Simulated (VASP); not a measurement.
# VASP 6.6.1 run: BaO

INCAR

```
ALGO = All
LASPH = .TRUE.
NSW = 0
GGA = AM
IBRION = -1
ISIF = 2
NBANDS = 15
SIGMA = 0.02
EDIFF = 1E-7
NELM = 97
LWAVE = .FALSE.
PREC = Accurate
LCHARG = .FALSE.
ENCUT = 520
LREAL = .FALSE.
ISMEAR = -1
IVDW = 12
```

KPOINTS

```
KPOINTS created by Atomic Simulation Environment
0
Gamma
8 8 8
0 0 0
```

POSCAR

```
Ba O
 1.0000000000000000
     0.0000000000000000    2.6610649742999999    2.6610649742999999
     2.6610649742999999    0.0000000000000000    2.6610649742999999
     2.6610649742999999    2.6610649742999999    0.0000000000000000
 Ba  O
   1   1
Cartesian
  0.0000000000000000  0.0000000000000000  0.0000000000000000
  2.6610649742999999  2.6610649742999999  2.6610649742999999
```

The recommended PBE PAW datasets give the neutral cell 16 valence electrons.

Command

```
mpirun -np 1 vasp_std
```

Q: Predict the outcome of this run.

A: VASP stopped before the first electronic step.

Standard output (part)

```
POSCAR found type information on POSCAR BaO
 POSCAR found :  2 types and       2 ions
|     EEEEEEE  RRRRRR   RRRRRR   OOOOOOO  RRRRRR      ###     ###     ###     |
|     E        R     R  R     R  O     O  R     R     ###     ###     ###     |
|     E        R     R  R     R  O     O  R     R     ###     ###     ###     |
|     EEEEE    RRRRRR   RRRRRR   O     O  RRRRRR       #       #       #      |
|     E        R    R   R    R   O     O  R    R      ###     ###     ###     |
|     EEEEEEE  R     R  R     R  OOOOOOO  R     R     ###     ###     ###     |
|     Unsupported xc functional, please specify VDW_S6, VDW_S8, VDW_A1        |
|     and VDW_A2 in the INCAR file.                                           |
|       ---->  I REFUSE TO CONTINUE WITH THIS SICK JOB ... BYE!!! <----       |
```

Time and hardware: the VASP run behind this (2 atoms in its input) lasted 0.8 s of wall time on one MPI rank of Intel Xeon Platinum 8488C. The host was shared, so the time is rough.
